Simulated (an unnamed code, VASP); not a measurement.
# Two plane-wave programs on MoS2

```
S Mo
1.0
     3.11677    0.00000    0.00000
    -1.55838    2.69920    0.00000
     0.00000    0.00000   32.67461
S Mo
2 1
Direct
  0.66667 0.33333 0.68716
  0.66667 0.33333 0.78349
  0.00000 0.00000 0.73561
```

Alike in both runs: task single point; functional PBEsol; dispersion D3(BJ); k mesh 12 × 12 × 1; occupations gaussian, width 0.04 eV; no spin polarisation.

```csv
,VASP,unnamed code
version,VASP 6.6.1,unnamed code
potentials or method,"VASP PAW PBE potentials, release 64 (S, Mo_sv)","scalar-relativistic, plane waves, PAW"
plane-wave cutoff (eV),520,420
valence electrons in the cell,26,26
```

VASP gave:

- gap on the k mesh at the Fermi level (eV): 1.89
- least direct gap on the mesh (eV): 1.92
- rms of the force components (eV/Å): 0.148

Which values does the unnamed code return?

gap on the k mesh at the Fermi level (eV): 1.88; least direct gap on the mesh (eV): 1.91; rms of the force components (eV/Å): 0.148.

The functional is the same, so the differences come from potentials, cutoffs and numerics. The unnamed code warned: «xc_potential_rough_in_thin_density».

Caveats: the PAW data sets were made with another functional, which shifts forces and pressure a little (VASP). A hybrid or GW would open this gap; PBEsol tends to underestimate it.

How long it took:

- unnamed code: 3.3 s of wall time on 2 threads of an Intel Xeon 6975P-C (Granite Rapids), started by `dft run input.yaml --threads 2 --pin off --max-ram 5120MiB --backend cpu --events-out ev --progress --plain --runs-dir out`.

Each time is that of a single run on a shared host, so it is rough. A time includes anything else that the run computed. The unnamed code was a development build. These times show the scale of the cost.
